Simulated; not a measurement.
**What a trial cell of AgRu2 relaxes into**

All numbers below come from DFT PBE, scalar-relativistic, plane waves, PAW. Cutoff 420 eV, Γ-centred k mesh, Gaussian smearing, no spin polarisation in the final step.

This is the end of a relaxation of cell and atoms.

```xyz
3
Lattice="4.4333 0.0000 0.0000 -2.2166 3.8393 0.0000 0.0000 0.0000 2.6851" Properties=species:S:1:pos:R:3 pbc="T T T"
Ag    0.0000    0.0000    0.0000
Ru    0.0000    2.5596    1.3425
Ru    2.2166    1.2798    1.3425
```

Energies over the elements count from the elements' standard structures at the same level, with no empirical corrections.

Question: What space group does it have?

Answer: P6/mmm (No. 191). Conventional cell: a = 4.433 Å, c = 2.685 Å. Ag has 2 Ag at 2.69 Å and 12 Ru at 2.89 Å; Ru has 5 Ru at 2.56–2.69 Å and 6 Ag at 2.89 Å.

Question: How far does it lie from the elements in energy?

Answer: 0.60 eV/atom.

Question: Is it a metal?

Answer: Yes, bands cross the Fermi level on the 12×12×18 mesh.

The final run used a 12×12×18 mesh on its 3-atom cell and 0.10 eV smearing. The k mesh leaves about 4 meV/atom of noise in metals. The cell came from a trial start, so AgRu2 may not exist in this structure.

Cost: 3 runs of about 1.6 core-minutes in all, on Intel Xeon 6975P-C (Granite Rapids) (shared hosts).